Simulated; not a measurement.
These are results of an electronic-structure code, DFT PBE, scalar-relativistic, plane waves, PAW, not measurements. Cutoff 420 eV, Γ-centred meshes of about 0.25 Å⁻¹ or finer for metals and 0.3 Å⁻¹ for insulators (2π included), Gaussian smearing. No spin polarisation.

This relaxed B6C cell comes from a structure search over trial cells.

```yaml
crystal:
  lattice:
    - [2.91140, 0.00000, 0.00000]
    - [0.74583, 2.81495, 0.00000]
    - [0.86702, 0.45274, 6.02360]
  atoms:
    - { symbol: B, position: [0.03194, 0.55338, 0.70970] }
    - { symbol: B, position: [0.60694, 0.18648, 0.70839] }
    - { symbol: B, position: [0.94579, 0.43405, 0.30347] }
    - { symbol: B, position: [0.44335, 0.93030, 0.30925] }
    - { symbol: B, position: [0.07917, 0.02791, 0.86392] }
    - { symbol: B, position: [0.98580, 0.95856, 0.14139] }
    - { symbol: C, position: [0.40702, 0.40933, 0.46388] }
```

Question: Is this structure dynamically stable?

Answer: As far as tested, yes. The phonons at Γ show no imaginary mode. (Phonon run: 12×12×6 k mesh, Gaussian smearing of 0.10 eV.) After random moves of the atoms it relaxes back. Other q points weren't tested. The optical modes at Γ run from 254 to 1098 cm⁻¹. B on its first site is surrounded by 4 B at 1.69–1.83 Å, 1 C at 1.75 Å and 1 B at 1.94 Å; B on its second site is surrounded by 1 C at 1.68 Å, 4 B at 1.72–1.83 Å and 1 B at 1.94 Å; B on its third site has 2 C at 1.74–1.75 Å and 4 B at 1.75–1.78 Å; around C lie 6 B at 1.68–1.75 Å; 3 more sites not described.

Phonons of metals hang on the k mesh and the smearing.

Wall time of the runs, where recorded: PBE cell relaxation (7 atoms), 5.6 min on one thread; PBE phonon run, 6.2 min on 3 threads. They ran on Arm Neoverse N1. Launch command of the longer: `dft run input.yaml --threads 3 --pin off --max-ram 7680MiB --backend cpu --events-out ev --progress --plain --runs-dir out`. Each time covers all that its run computed. The hosts were shared with other jobs. The program was a development build.
